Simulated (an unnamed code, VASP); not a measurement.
Two plane-wave programs on LaH2

```xyz
6
Lattice="0.0000 3.7192 3.7192 3.7192 0.0000 3.7192 3.7192 3.7192 0.0000" Properties=species:S:1:pos:R:3 pbc="T T T"
La    0.0000    0.0000    0.0000
La    1.8596    1.8596    1.8596
H     4.6489    4.6489    4.6489
H     4.6489    2.7894    2.7894
H     2.7894    2.7894    4.6489
H     2.7894    4.6489    2.7894
```

The cell was built by a generator and needn't be a form met in nature.

Alike in both runs: task single point; functional r2SCAN; k mesh 4 × 4 × 4; occupations fermi-dirac, width 0.0608 eV; no spin polarisation; Hubbard terms La f U = 5.0 eV.

|  | VASP | unnamed code |
| --- | --- | --- |
| version | VASP 6.6.1 | unnamed code |
| potentials or method | VASP PAW PBE potentials, release 64 (La, H) | PAW plane waves |
| plane-wave cutoff (eV) | 520 | 500 |
| valence electrons in the cell | 26 | 26 |

VASP gave:

| Property | Result |
| --- | --- |
| gap on the k mesh at the Fermi level (eV) | none |
| pressure (GPa) | -7.6 |

**Question.** What did the unnamed code give for the same quantities?

**Answer.** gap on the k mesh at the Fermi level (eV): none; pressure (GPa): -7.3.

The programs project onto different local orbitals, so the same U acts differently. A gap of «none» marks a metal or a gap that the smearing closes. The unnamed code warned: «filled_band_counts_differ_across_k_points».

Caveats: the k mesh is coarse (spacing up to 0.37 Å⁻¹), so the values aren't converged; the PAW data sets were made with another functional, which shifts forces and pressure a little (VASP); U without spin polarisation on a metal has little footing; the U is typed as a test and isn't derived for this compound. Spin-orbit coupling is left out, which matters for the levels of La.

How long it took:

|  | VASP | unnamed code |
| --- | --- | --- |
| wall time | not given | 4.7 s |
| run on | 1 core | 1 thread |
| processor | Intel Xeon Platinum 8259CL (Skylake/Cascade Lake) | Intel Xeon 6975P-C (Granite Rapids) |
| launch command | `mpirun -np 1 vasp_std > vasp.out` | `dft run input.yaml --threads 1 --pin off --max-ram 2560MiB --backend cpu --events-out ev --progress --plain --runs-dir out` |

Each run was timed once on a shared host, so it is rough. A time includes anything else that the run computed. The unnamed code was a development build.
